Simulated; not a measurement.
# Structure optimisation: palladium, hcp

These are results of DFT, PBE, plane waves (420 eV) with PAW, scalar-relativistic, not measurements.

k-point mesh 13×13×7, Fermi-Dirac smearing 0.05 eV, starting moments 0.50 ×2 μB. Cell and atoms relax.

Starting structure:

```yaml
crystal:
  lattice:
    - [2.7505001182, 0.0, 0.0]
    - [-1.3752500591, 2.3820029755, 0.0]
    - [0.0, 0.0, 4.4915666931]
  atoms:
    - { symbol: Pd, position: [0.3333333333, 0.6666666667, 0.25], spin: 0.5 }
    - { symbol: Pd, position: [0.6666666667, 0.3333333333, 0.75], spin: 0.5 }
hamiltonian:
  xc: pbe
  pseudopotentials:
    kind: paw
    paw:
      Pd: "pseudopotentials/Pd.paw"
basis:
  ecutwfc: 420
  fft_grid_basis: typed
kpoints:
  mp_grid: { grid: [13, 13, 7], shift: [0, 0, 0] }
magnetization:
  spin_polarized: true
scf:
  occupations: { method: fermi_dirac, width: 0.05 }
relax:
  max_steps: 60
  f_tol: 0.01
  cell: {}
```

Task: What cell does the relaxation end in?

Result: P6_3/mmc (spin ignored) with a = 2.772 Å, c = 4.635 Å (c/a = 1.672); 15.43 Å³ per atom against 14.71 at the start (4.8 %).

Task: How much energy does the relaxation gain?

Result: 20.9 meV per atom.

Task: Which magnetic state does it end in?

Result: ferromagnetic, net 0.26 μB per atom; moments 0.26 ×2 μB.

Timing: the PBE relaxation behind this (2 atoms in its input) took 60 s on one thread of Intel Xeon Platinum 8259CL (Skylake/Cascade Lake). Command: `dft run input.yaml --threads 1 --pin off --max-ram 3584MiB --backend cpu --events-out ev --progress --plain --runs-dir out`. The host was shared, so the time is rough. The program was a development build.
